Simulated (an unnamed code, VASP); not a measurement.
# Two plane-wave programs on CuO

Contents of INCAR:

```
SYSTEM = CuO
  ALGO = Normal
  EDIFF = 1E-6
  ENCUT = 520
  GGA = PE
  ISIF = 2
  ISMEAR = -1
  LASPH = .True.
  LCHARG = .False.
  LREAL = .False.
  LWAVE = .False.
  NBANDS = 25
  NELM = 60
  PREC = Accurate
  SIGMA = 0.05
```

File KPOINTS:

```
k-points
0
Gamma
  8 8 6
  0 0 0
```

File POSCAR:

```
CuO
1.0
    3.4447142197      0.0000000000      0.0000000000
    0.0000000000      3.4447142197      0.0000000000
    0.0000000000      0.0000000000      4.2886772790
Cu O
2 2
Direct
    0.0000000000      0.5000000000      0.0000000000
    0.5000000000      0.0000000000      0.5000000000
    0.0000000000      0.0000000000      0.2500000000
    0.0000000000      0.0000000000      0.7500000000
```

The input input.yaml:

```yaml
crystal:
  lattice:
    - [3.4447142197, 0.0, 0.0]
    - [0.0, 3.4447142197, 0.0]
    - [0.0, 0.0, 4.288677279]
  atoms:
    - { symbol: Cu, position: [0.0, 0.5, 0.0] }
    - { symbol: Cu, position: [0.5, 0.0, 0.5] }
    - { symbol: O, position: [0.0, 0.0, 0.25] }
    - { symbol: O, position: [0.0, 0.0, 0.75] }
hamiltonian:
  xc: pbe
  pseudopotentials: { kind: paw }
kpoints:
  mp_grid: { grid: [8, 8, 6] }
scf:
  occupations: { method: fermi_dirac, width: 0.05 }
output:
  forces: true
  stress: true
  eigenvalues: true
```

Measurements of this composition are mostly on another form, of space group No. 15.

Alike in both runs: task single point; functional PBE; k mesh 8 × 8 × 6; occupations fermi-dirac, width 0.05 eV; no spin polarisation.

```csv
,VASP,unnamed code
version,VASP 6.6.1,unnamed code
potentials or method,"VASP PAW PBE potentials, release 64 (Cu, O)",unnamed-code PAW
plane-wave cutoff (eV),520,420
valence electrons in the cell,34,50
```

The unnamed code gave:

| Quantity | Value |
| --- | --- |
| gap on the k mesh at the Fermi level (eV) | none |
| pressure (GPa) | -4.9 |
| largest component of the traceless stress (GPa) | 23.01 |

Task: Which values does VASP return?

Result: gap on the k mesh at the Fermi level (eV): none; pressure (GPa): -4.4; largest component of the traceless stress (GPa): 22.53.

A gap of «none» marks a metal or a gap that the smearing closes. The two sets of potentials don't hold the same shells in valence.

Caveats: the run has no spin polarisation; semilocal functionals often make such compounds metallic where correlation or magnetic order opens a gap, which also shifts bond lengths; the pressure holds a Pulay correction of +0.6 GPa for the finite cutoff (unnamed code).

How long it took:

|  | VASP | unnamed code |
| --- | --- | --- |
| wall time | not given | 4.1 s |
| run on | 1 core | 2 threads |
| processor | Intel Xeon Platinum 8488C (Sapphire Rapids) | AMD EPYC (Zen 3) |
| launch command | `mpirun -np 1 vasp_std > vasp.out` | `dft run input.yaml --threads 2 --pin off --max-ram 5632MiB --backend cpu --events-out ev --progress --plain --runs-dir out` |

Each time is that of a single run on a host shared with other jobs, which can slow it. A time includes anything else that the run computed. The unnamed code was a development build.
